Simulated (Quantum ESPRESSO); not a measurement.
# MoS2 in Quantum ESPRESSO: phonons with LDA

Aim: the phonons of MoS2 with LDA.

Everything below comes from runs of Quantum ESPRESSO 7.5. Logs are shortened: lines on timing, memory, paths and dates and some standing lists are left out, and cuts for length are marked.

### 1 Starting point

The cell holds a slab with vacuum, 3 atoms: a = 3.192 Å, b = 3.159 Å, c = 20.000 Å, α = 90.00°, β = 90.00°, γ = 120.34°.

### 2 Phonons, LDA

pw.in

```
&CONTROL
  calculation = 'scf'
  prefix = 'pwscf'
  outdir = './tmp'
  pseudo_dir = './pseudo'
  tprnfor = .true.
  tstress = .true.
  disk_io = 'low'
/
&SYSTEM
  ibrav = 0
  nat = 3
  ntyp = 2
  ecutwfc = 80
  nbnd = 20
  occupations = 'smearing'
  smearing = 'gaussian'
  degauss = 0.00499791
/
&ELECTRONS
  conv_thr = 6d-10
  electron_maxstep = 120
  mixing_beta = 0.5
/
ATOMIC_SPECIES
Mo    95.9500 Mo.upf
S     32.0600 S.upf
CELL_PARAMETERS angstrom
   3.1916000000    0.0000000000    0.0000000000
  -1.5958000000    2.7265147069    0.0000000000
   0.0000000000    0.0000000000   20.0000000000
ATOMIC_POSITIONS crystal
Mo     0.3333333333    0.6666666667    0.5000000000
S      0.6666666667    0.3333333333    0.5782500000
S      0.6666666667    0.3333333333    0.4217500000
K_POINTS automatic
12 12 1 0 0 0
```

relax.in

```
&CONTROL
  calculation = 'relax'
  prefix = 'pwscf'
  outdir = './tmp'
  pseudo_dir = './pseudo'
  tprnfor = .true.
  tstress = .true.
  disk_io = 'low'
  nstep = 40
  forc_conv_thr = 0.0001
  etot_conv_thr = 1d-06
/
&SYSTEM
  ibrav = 0
  nat = 3
  ntyp = 2
  ecutwfc = 80
  nbnd = 20
  occupations = 'smearing'
  smearing = 'gaussian'
  degauss = 0.00499791
/
&ELECTRONS
  conv_thr = 6d-10
  electron_maxstep = 120
  mixing_beta = 0.5
/
&IONS
  ion_dynamics = 'bfgs'
/
ATOMIC_SPECIES
Mo    95.9500 Mo.upf
S     32.0600 S.upf
CELL_PARAMETERS angstrom
   3.1916000000    0.0000000000    0.0000000000
  -1.5958000000    2.7265147069    0.0000000000
   0.0000000000    0.0000000000   20.0000000000
ATOMIC_POSITIONS crystal
Mo     0.3333333333    0.6666666667    0.5000000000
S      0.6666666667    0.3333333333    0.5782500000
S      0.6666666667    0.3333333333    0.4217500000
K_POINTS automatic
12 12 1 0 0 0
```

scf2.in

```
&CONTROL
  calculation = 'scf'
  prefix = 'pwscf'
  outdir = './tmp'
  pseudo_dir = './pseudo'
  tprnfor = .true.
  tstress = .true.
  disk_io = 'low'
/
&SYSTEM
  ibrav = 0
  nat = 3
  ntyp = 2
  ecutwfc = 80
  nbnd = 20
  occupations = 'fixed'
/
&ELECTRONS
  conv_thr = 1d-13
  electron_maxstep = 120
  mixing_beta = 0.5
  startingpot = 'file'
  startingwfc = 'file'
/
ATOMIC_SPECIES
Mo    95.9500 Mo.upf
S     32.0600 S.upf
CELL_PARAMETERS angstrom
   3.1916000000    0.0000000000    0.0000000000
  -1.5958000000    2.7265147069    0.0000000000
   0.0000000000    0.0000000000   20.0000000000
ATOMIC_POSITIONS crystal
Mo     0.3327707614    0.6655415229    0.5000000000
S      0.6669479527    0.3338959052    0.5767978733
S      0.6669479527    0.3338959052    0.4232021267
K_POINTS automatic
12 12 1 0 0 0
```

ph.in

```
phonons of MoS2
&INPUTPH
  prefix = 'pwscf'
  outdir = './tmp'
  tr2_ph = 1d-16
  fildyn = 'dyn'
  niter_ph = 60
  alpha_mix(1) = 0.7
  epsil = .true.
/
0.0000000000 0.0000000000 0.0000000000
```

dynmat.in

```
&INPUT
  fildyn = 'dyn'
  asr = 'crystal'
  lperm = .true.
  filout = 'dynmat.disp'
  fileig = 'dynmat.eig'
/
```

dynmat_lo.in

```
&INPUT
  fildyn = 'dyn'
  asr = 'crystal'
  filout = 'dynmat_lo.disp'
  fileig = 'dynmat_lo.eig'
  q(1) = 0
  q(2) = 0
  q(3) = 1
/
```

Potentials or basis: PseudoDojo 0.4.1 SR LDA standard.

The run is started by

```bash
$ OMP_NUM_THREADS=1 mpirun -n 4 pw.x -nk 2 -in pw.in > pw.out
$ OMP_NUM_THREADS=1 mpirun -n 4 pw.x -nk 2 -in relax.in > relax.out
$ OMP_NUM_THREADS=1 mpirun -n 4 pw.x -nk 2 -in scf2.in > scf2.out
$ OMP_NUM_THREADS=1 mpirun -n 4 ph.x -nk 2 -in ph.in > ph.out
$ OMP_NUM_THREADS=1 mpirun -n 1 dynmat.x -in dynmat.in > dynmat.out
$ OMP_NUM_THREADS=1 mpirun -n 1 dynmat.x -in dynmat_lo.in > dynmat_lo.out
```

pw.out:

```text
This program is part of the open-source Quantum ESPRESSO suite
     for quantum simulation of materials; please cite
[... 6 lines left out ...]
     using ibrav=0 with symmetry is DISCOURAGED, use correct ibrav instead

     K-points division:     npool     =       2
     Subspace diagonalization in iterative solution of the eigenvalue problem:
     a serial algorithm will be used

     --------------------
     sticks:   dense  smooth     PW     G-vecs:    dense   smooth      PW
     Min         392     392    115                56662    56662    8897
     Max         393     393    116                56681    56681    8898
     Sum         785     785    231               113343   113343   17795

     Using Slab Decomposition

     bravais-lattice index     =            0
     lattice parameter (alat)  =       6.0312  a.u.
     unit-cell volume          =    1174.4726 (a.u.)^3
     number of atoms/cell      =            3
     number of atomic types    =            2
     number of electrons       =        26.00
     number of Kohn-Sham states=           20
     kinetic-energy cutoff     =      80.0000  Ry
     charge density cutoff     =     320.0000  Ry
     scf convergence threshold =      6.0E-10
     mixing beta               =       0.5000
     number of iterations used =            8  plain     mixing
     Exchange-correlation= SLA  PW   NOGX NOGC
                           (   1   4   0   0   0   0   0)

     celldm(1)=   6.031250  celldm(2)=   0.000000  celldm(3)=   0.000000
     celldm(4)=   0.000000  celldm(5)=   0.000000  celldm(6)=   0.000000

     crystal axes: (cart. coord. in units of alat)
               a(1) = (   1.000000   0.000000   0.000000 )
               a(2) = (  -0.500000   0.854278   0.000000 )
               a(3) = (   0.000000   0.000000   6.266449 )

     reciprocal axes: (cart. coord. in units 2 pi/alat)
               b(1) = (  1.000000  0.585289 -0.000000 )
               b(2) = (  0.000000  1.170579  0.000000 )
               b(3) = (  0.000000 -0.000000  0.159580 )

     PseudoPot. # 1 for Mo read from file:
     Mo.upf
     Pseudo is Norm-conserving + core correction, Zval = 14.0
     Generated using ONCVPSP code by D. R. Hamann
     Using radial grid of 1602 points,  6 beta functions with:
                l(1) =   0
                l(2) =   0
                l(3) =   1
                l(4) =   1
                l(5) =   2
                l(6) =   2

     PseudoPot. # 2 for S  read from file:
     S.upf
     Pseudo is Norm-conserving + core correction, Zval =  6.0
     Generated using ONCVPSP code by D. R. Hamann
     Using radial grid of 1132 points,  6 beta functions with:
                l(1) =   0
                l(2) =   0
                l(3) =   1
                l(4) =   1
                l(5) =   2
                l(6) =   2

     atomic species   valence    mass     pseudopotential
     Mo               14.00    95.95000     Mo( 1.00)
     S                 6.00    32.06000     S ( 1.00)

      4 Sym. Ops. (no inversion) found

   Cartesian axes

     site n.     atom                  positions (alat units)
         1        Mo     tau(   1) = (  -0.0000000   0.5695189   3.1332247  )
         2        S      tau(   2) = (   0.5000000   0.2847594   3.6235744  )
         3        S      tau(   3) = (   0.5000000   0.2847594   2.6428750  )

     number of k points=    43  Gaussian smearing, width (Ry)=  0.0050
                       cart. coord. in units 2pi/alat
        k(    1) = (   0.0000000   0.0000000   0.0000000), wk =   0.0138889
        k(    2) = (   0.0000000   0.0975482   0.0000000), wk =   0.0277778
        k(    3) = (   0.0000000   0.1950964   0.0000000), wk =   0.0277778
        k(    4) = (   0.0000000   0.2926447   0.0000000), wk =   0.0277778
        k(    5) = (   0.0000000   0.3901929   0.0000000), wk =   0.0277778
        k(    6) = (   0.0000000   0.4877411   0.0000000), wk =   0.0277778
[... 35 lines left out ...]
        k(   42) = (  -0.5000000  -0.0975482   0.0000000), wk =   0.0555556
        k(   43) = (  -0.5000000   0.0000000   0.0000000), wk =   0.0277778

     Dense  grid:   113343 G-vectors     FFT dimensions: (  36,  36, 216)

     Initial potential from superposition of free atoms

     starting charge      25.9988, renormalised to      26.0000

     negative rho (up, down):  2.945E-05 0.000E+00
     Starting wfcs are   18 randomized atomic wfcs +    2 random wfcs

     Self-consistent Calculation

     iteration #  1     ecut=    80.00 Ry     beta= 0.50
     Davidson diagonalization with overlap
     ethr =  1.00E-02,  avg # of iterations =  5.7

     negative rho (up, down):  9.816E-06 0.000E+00

     total energy              =    -185.00844303 Ry
     estimated scf accuracy    <       0.41751585 Ry

     iteration #  2     ecut=    80.00 Ry     beta= 0.50
     Davidson diagonalization with overlap
     ethr =  1.61E-03,  avg # of iterations =  2.0

     negative rho (up, down):  7.838E-06 0.000E+00

     total energy              =    -184.94905590 Ry
     estimated scf accuracy    <       1.49398233 Ry

     iteration #  3     ecut=    80.00 Ry     beta= 0.50
     Davidson diagonalization with overlap
     ethr =  1.61E-03,  avg # of iterations =  2.1

     negative rho (up, down):  2.800E-06 0.000E+00

     total energy              =    -185.17635137 Ry
     estimated scf accuracy    <       0.04261294 Ry

     iteration #  4     ecut=    80.00 Ry     beta= 0.50
     Davidson diagonalization with overlap
     ethr =  1.64E-04,  avg # of iterations =  4.9

     negative rho (up, down):  2.319E-08 0.000E+00

     total energy              =    -185.17992363 Ry
     estimated scf accuracy    <       0.00185761 Ry

     iteration #  5     ecut=    80.00 Ry     beta= 0.50
     Davidson diagonalization with overlap
     ethr =  7.14E-06,  avg # of iterations =  6.9

     negative rho (up, down):  5.923E-08 0.000E+00

     total energy              =    -185.18024026 Ry
     estimated scf accuracy    <       0.00053168 Ry
[... 8 lines left out ...]
     iteration #  7     ecut=    80.00 Ry     beta= 0.50
     Davidson diagonalization with overlap
     ethr =  4.06E-08,  avg # of iterations =  2.5

     total energy              =    -185.18032652 Ry
     estimated scf accuracy    <       0.00000021 Ry

     iteration #  8     ecut=    80.00 Ry     beta= 0.50
     Davidson diagonalization with overlap
     ethr =  8.23E-10,  avg # of iterations =  4.0

     total energy              =    -185.18032667 Ry
     estimated scf accuracy    <       0.00000013 Ry

     iteration #  9     ecut=    80.00 Ry     beta= 0.50
     Davidson diagonalization with overlap
     ethr =  4.99E-10,  avg # of iterations =  2.0

     total energy              =    -185.18032668 Ry
     estimated scf accuracy    <       0.00000001 Ry

     iteration # 10     ecut=    80.00 Ry     beta= 0.50
     Davidson diagonalization with overlap
     ethr =  4.23E-11,  avg # of iterations =  2.0

     total energy              =    -185.18032668 Ry
     estimated scf accuracy    <          5.2E-09 Ry

     iteration # 11     ecut=    80.00 Ry     beta= 0.50
     Davidson diagonalization with overlap
     ethr =  2.01E-11,  avg # of iterations =  1.0

     End of self-consistent calculation

          k = 0.0000 0.0000 0.0000 ( 14309 PWs)   bands (ev):

   -61.8608 -36.0743 -35.8475 -35.8270 -15.2175 -13.8986  -6.7965  -3.8211
    -3.6646  -2.9622  -2.6482  -2.5969  -1.2029   1.5820   1.6999   1.8440
     1.9459   4.3833   4.6646   5.0858

          k = 0.0000 0.0975 0.0000 ( 14261 PWs)   bands (ev):

   -61.8580 -36.0689 -35.8547 -35.8540 -15.1107 -13.8537  -6.6746  -3.9071
    -3.7092  -3.4252  -2.8227  -2.2846  -1.2448   1.5352   1.6475   1.7219
     1.7708   4.5942   4.8018   5.4339

          k = 0.0000 0.1951 0.0000 ( 14239 PWs)   bands (ev):

   -61.8504 -36.0540 -35.9295 -35.8718 -14.8067 -13.7260  -6.3692  -4.4556
    -4.0688  -3.3978  -3.2305  -2.1915  -1.4555   1.1707   1.4332   1.4420
     2.1976   5.0267   5.1975   5.9606

          k = 0.0000 0.2926 0.0000 ( 14199 PWs)   bands (ev):

   -61.8400 -36.0337 -36.0304 -35.8959 -14.3560 -13.5376  -6.1572  -4.9047
    -4.7306  -3.6841  -2.9638  -2.4450  -1.8786   1.0144   1.1739   1.7363
     2.6294   5.5872   5.7998   6.5772

          k = 0.0000 0.3902 0.0000 ( 14205 PWs)   bands (ev):

   -61.8295 -36.1298 -36.0133 -35.9199 -13.8487 -13.3292  -6.4134  -5.3521
    -4.9906  -4.0637  -2.7496  -2.5361  -2.1267   1.0503   1.1835   2.2159
     2.9346   6.1149   6.3848   6.6744

          k = 0.0000 0.4877 0.0000 ( 14202 PWs)   bands (ev):

   -61.8219 -36.2015 -35.9983 -35.9374 -13.4246 -13.1606  -6.7937  -5.8127
    -5.1105  -4.3095  -2.9370  -2.2475  -1.9308   1.0848   1.4744   2.5623
     3.0960   5.4652   6.5056   6.7253

          k = 0.0000-0.5853 0.0000 ( 14138 PWs)   bands (ev):

   -61.8191 -36.2276 -35.9928 -35.9438 -13.2538 -13.0947  -6.9557  -5.9844
    -5.2006  -4.3941  -2.9956  -2.1519  -1.7478   1.1336   1.6433   2.6693
     3.1441   4.9397   6.5524   6.9694

          k = 0.0833 0.0488 0.0000 ( 14279 PWs)   bands (ev):

   -61.8582 -36.0691 -35.8710 -35.8361 -15.1134 -13.8559  -6.6774  -4.0183
    -3.5863  -3.4406  -2.7743  -2.3131  -1.2497   1.4695   1.5658   1.8092
     1.8516   4.5925   4.7987   5.4308
[... 157 lines left out ...]
          k = 0.4167 0.3414 0.0000 ( 14133 PWs)   bands (ev):

   -61.8214 -36.2157 -35.9963 -35.9355 -13.3080 -13.1330  -6.8373  -6.0065
    -5.1625  -4.2903  -2.9743  -2.5797  -1.6659   1.1290   1.6405   2.6537
     3.0498   5.1182   7.0724   7.2521

          k = 0.4167 0.4390 0.0000 ( 14145 PWs)   bands (ev):

   -61.8190 -36.1973 -35.9915 -35.9838 -13.1756 -13.0597  -6.5753  -6.2602
    -5.0991  -4.2715  -3.4660  -3.0295  -1.4728   1.0067   1.9061   2.3241
     3.2499   5.2752   7.9085   7.9312

          k = 0.4167 0.5365 0.0000 ( 14154 PWs)   bands (ev):

   -61.8176 -36.1601 -36.0386 -35.9888 -13.1043 -13.0111  -6.4424  -6.1583
    -4.9707  -4.3498  -4.1802  -3.1108  -1.3478   0.7698   1.9577   2.1291
     3.5938   5.7849   6.9846   8.0349

          k = 0.4167-0.1463 0.0000 ( 14204 PWs)   bands (ev):

   -61.8267 -36.1678 -36.0065 -35.9226 -13.6160 -13.2525  -6.5508  -5.6589
    -5.0372  -4.2223  -2.7832  -2.7674  -1.8528   1.0407   1.3501   2.3321
     3.0788   6.0137   6.7387   6.7594

          k = 0.4167-0.0488 0.0000 ( 14190 PWs)   bands (ev):

   -61.8281 -36.1298 -36.0093 -35.9452 -13.7009 -13.2769  -6.2747  -5.5270
    -4.8554  -4.4244  -3.4158  -2.4844  -1.8481   0.9119   1.3765   1.8742
     3.2271   6.4853   6.8182   7.0799

          k =-0.5000-0.2926 0.0000 ( 14116 PWs)   bands (ev):

   -61.8216 -36.2291 -35.9965 -35.9199 -13.3044 -13.1417  -6.9750  -5.9729
    -5.2241  -4.2627  -3.0306  -2.0264  -1.8040   1.1200   1.6265   2.6879
     3.2033   4.8691   6.6516   7.0190

          k =-0.5000-0.1951 0.0000 ( 14177 PWs)   bands (ev):

   -61.8216 -36.2142 -35.9965 -35.9356 -13.3127 -13.1357  -6.8279  -6.0045
    -5.1634  -4.2779  -2.9878  -2.6050  -1.6330   1.1274   1.6041   2.7296
     2.9742   5.1373   7.0822   7.2379

          k =-0.5000-0.0975 0.0000 ( 14168 PWs)   bands (ev):

   -61.8216 -36.1777 -35.9965 -35.9736 -13.3293 -13.1237  -6.4818  -6.0621
    -4.9726  -4.3347  -3.5073  -2.8607  -1.6157   1.0653   1.6147   2.1986
     3.2647   5.7783   7.4393   7.4490

          k =-0.5000 0.0000 0.0000 ( 14179 PWs)   bands (ev):

   -61.8216 -36.1529 -35.9991 -35.9966 -13.3374 -13.1177  -6.2713  -6.0885
    -4.7151  -4.3727  -4.1107  -2.7787  -1.6353   1.0139   1.6345   1.9366
     3.4418   6.3086   7.1591   7.4928

     the Fermi energy is     0.0396 ev

!    total energy              =    -185.18032668 Ry
     estimated scf accuracy    <          2.1E-10 Ry
     smearing contrib. (-TS)   =      -0.00000000 Ry
     internal energy E=F+TS    =    -185.18032668 Ry

     The total energy is F=E-TS. E is the sum of the following terms:
     one-electron contribution =   -1125.03451326 Ry
     hartree contribution      =     562.72084140 Ry
     xc contribution           =     -33.20254454 Ry
     ewald contribution        =     410.33588972 Ry

     convergence has been achieved in  11 iterations

     Forces acting on atoms (cartesian axes, Ry/au):

     atom    1 type  1   force =     0.00000000   -0.00307724    0.00000000
     atom    2 type  2   force =     0.00000000    0.00153862   -0.02144690
     atom    3 type  2   force =     0.00000000    0.00153862    0.02144690

     Total force =     0.030564     Total SCF correction =     0.000033

     Computing stress (Cartesian axis) and pressure

          total   stress  (Ry/bohr**3)                   (kbar)     P=      -17.78
  -0.00015197  -0.00000000   0.00000000          -22.36       -0.00        0.00
   0.00000000  -0.00010229   0.00000000            0.00      -15.05        0.00
   0.00000000   0.00000000  -0.00010825            0.00        0.00      -15.92

=------------------------------------------------------------------------------=
   JOB DONE.
=------------------------------------------------------------------------------=
```

Run time: 23 min. Hardware: 4 MPI ranks of Intel Xeon 6975P-C (Granite Rapids), shared host; peak memory 0.6 GiB.

What came out:

```
Free energy                                             : -2519.5231 eV
Band gap on the k mesh                                  : 1.56 eV, indirect (least direct gap 1.67 eV)
Electronic dielectric tensor (diagonal)                 : 5.34, 5.29, 1.34
Born charges (mean of the diagonal)                     : Mo -0.78; S +0.39 e
Highest phonon frequency at Γ, LO-TO splitting left out : 471 cm⁻¹
Static dielectric tensor (diagonal)                     : 5.40, 5.35, 1.34
```

The path:
```tsv
step	energy change (eV)	largest force (eV/Å)	pressure (GPa)
1	0.0000	0.5528	-1.78
2	-0.0103	0.3418	-1.44
3	-0.0159	0.1021	-1.05
4	-0.0164	0.0057	-0.89
5	-0.0164	0.0019	-0.89
```

Final structure:
```
CELL_PARAMETERS angstrom
3.19160 0.00000 0.00000
-1.59580 2.72651 0.00000
0.00000 0.00000 20.00000
ATOMIC_POSITIONS crystal
Mo 0.33277 0.66554 0.50000
S 0.66695 0.33390 0.57680
S 0.66695 0.33390 0.42320
```

Levels at points of the mesh, in eV from the valence-band top:
```tsv
k point	band 11	band 12	band 13	band 14	band 15	band 16
(0.00, 0.00, 0.00)	-1.70	-1.61	0.00	2.72	2.79	3.02
(0.00, -0.50, 0.00)	-1.82	-1.14	-0.64	2.20	2.75	3.83
(-0.50, 0.00, 0.00)	-1.87	-1.02	-0.71	2.19	2.73	3.87
```

Phonon frequencies in cm⁻¹ (negative: imaginary):
| q point | frequencies |
| --- | --- |
| (0.000, 0.000, 0.000) | -3 1 5 285 287 384 387 410 471 |

Electronic dielectric tensor:
```
5.34 0.00 0.00
0.00 5.29 0.00
0.00 0.00 1.34
```

Born effective charge tensors (e):
atom 1, Mo
```
-1.04  0.00  0.00
 0.00 -1.18  0.00
 0.00  0.00 -0.12
```
atom 2, S
```
 0.52  0.00  0.00
 0.00  0.59 -0.02
 0.00  0.00  0.06
```
atom 3, S
```
0.52 0.00 0.00
0.00 0.59 0.02
0.00 0.00 0.06
```

Optical modes at Γ, degenerate ones joined, polar ones without the macroscopic field:
| cm⁻¹ | components | symmetry | active in | IR intensity, summed ((D/Å)²/amu) |
| --- | --- | --- | --- | --- |
| 285 | 1 | A2 | Raman | 0.00 |
| 287 | 1 | B2 | IR and Raman | 0.00 |
| 384 | 1 | B1 | IR and Raman | 0.65 |
| 387 | 1 | A1 | IR and Raman | 0.83 |
| 410 | 1 | A1 | IR and Raman | 0.01 |
| 471 | 1 | B2 | IR and Raman | 0.01 |

Static dielectric tensor, electrons and zone-centre modes:
```
5.40 0.00 0.00
0.00 5.35 0.00
0.00 0.00 1.34
```

Caveat: the mesh is thin for the dielectric tensor, Born charges and intensities, which usually come out too large; on a mesh that holds Γ this program's dielectric tensor can be off by some percent beyond the error of the mesh.
